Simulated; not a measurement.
Computed with DFT PBE, scalar-relativistic, plane waves, PAW. Settings: cutoff 420 eV, Γ-centred meshes spaced at most about 0.3 Å⁻¹, and about 0.25 Å⁻¹ or finer for metals (2π included), Gaussian smearing. No spin polarisation.

All energies are static (0 K, no zero-point motion).

Two relaxed structures of HfAl3N4:

A.

```xyz
8
Lattice="3.2296 0.0000 0.0000 0.0000 3.2296 0.0000 0.0000 0.0000 9.0431" Properties=species:S:1:pos:R:3 pbc="T T T"
Hf    0.0000    0.0000    4.5216
Al    0.0000    0.0000    0.0000
Al    1.6148    1.6148    2.1169
Al    1.6148    1.6148    6.9262
N     1.6148    0.0000    1.0559
N     0.0000    1.6148    3.1912
N     1.6148    0.0000    5.8519
N     0.0000    1.6148    7.9872
```

B.

```xyz
8
Lattice="2.9380 0.0000 0.0000 -1.4690 2.5444 0.0000 0.0000 0.0000 10.4396" Properties=species:S:1:pos:R:3 pbc="T T T"
Hf    1.4690    0.8481    0.0000
Al    1.4690    0.8481    5.2198
Al    0.0000    1.6962    7.7564
Al    0.0000    1.6962    2.6833
N     0.0000    0.0000    6.4883
N     0.0000    0.0000    1.4518
N     0.0000    0.0000    8.9878
N     0.0000    0.0000    3.9513
```

**Question.** Which would you expect to be lower, and how large is the difference?

**Answer.** A is lower, by 0.39 eV/atom. A has Hf and Al ordered on zinc blende sites, space group P-4m2 (No. 115), 11.8 Å³/atom and no gap on its mesh; B has space group P-6m2 (No. 187), 9.8 Å³/atom and no gap. Counting N atoms around Al and Hf (those within 1.25 times the shortest such distance or 1.15 times the sum of covalent radii), A has Hf 4, Al 4 and B has Hf 6, Al 6. The lower one is the more open, so pressure narrows the difference. In A, Hf has 4 N at 2.09 Å; Al on a site of symmetry -4m2 has 4 N at 1.93 Å; around N on its first site lie 4 Al at 1.93 Å; 2 more sites not described. In B, Hf is surrounded by 6 N at 2.23 Å, 6 Hf at 2.94 Å and 6 Al at 3.17 Å; Al on a site of symmetry -6m2 has 6 N at 2.12 Å; N on its first site is surrounded by 6 Al at 2.12 Å and 2 N at 2.50–2.54 Å; 2 more sites not described. Both come from invented guesses.

Spin–orbit coupling, which can matter for Hf, is left out. A magnetic state wasn't ruled out in cells without spin, among them P-4m2, P-6m2. Cells relaxed within their symmetry can be saddle points.
